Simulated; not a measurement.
This run works on a generated trial structure, not on a known crystal.

Input and command of a plane-wave DFT calculation:

```yaml
crystal:
  lattice:
    - [4.45961678, 0.0, 0.0]
    - [0.0, 4.45961678, 0.0]
    - [0.0, 0.0, 6.42001855]
  atoms:
    - { symbol: Ho, position: [0.5, 0.5, 0.48063865] }
    - { symbol: Au, position: [0.26843073, 0.26843073, 0.1030209] }
    - { symbol: Au, position: [0.73156927, 0.73156927, 0.1030209] }
    - { symbol: Au, position: [0.73156927, 0.26843073, 0.1030209] }
    - { symbol: Au, position: [0.26843073, 0.73156927, 0.1030209] }
basis:
  ecutwfc: 690
kpoints:
  mp_grid: { grid: [4, 4, 3] }
hamiltonian:
  xc: pbe
  pseudopotentials:
    kind: paw
    paw: { Ho: "pseudopotentials/pbe/nc/lanthanide_3plus/Ho.nc.paw" }
scf:
  occupations: { method: gaussian, width: 0.2 }
  lower_state_search: "off"
output:
  forces: true
  stress: true
  eigenvalues: true
relax:
  adjacent_minimum: "off"
  f_tol: 0.08
  max_steps: 16
  cell: { stress_tol: 0.8 }
```

```bash
dft run input.yaml --threads 1 --pin off --max-ram 2816MiB --backend cpu --events-out ev --progress --plain --runs-dir out
```

Processor: Arm Neoverse V1, 1 thread, on a host shared with other jobs.

Question: How long does it run, and how much memory does it take?

Answer: About 2.9 min, peak memory 0.5 GiB. It solves 53 bands at 12 k points (after reduction by symmetry) with about 5255 plane waves (on the last cell), in 91 SCF iterations over 12 ionic steps.

With its 4f electrons in the core of a norm-conserving potential, the lanthanide is trivalent by construction, without f bands, f moments or other valences.
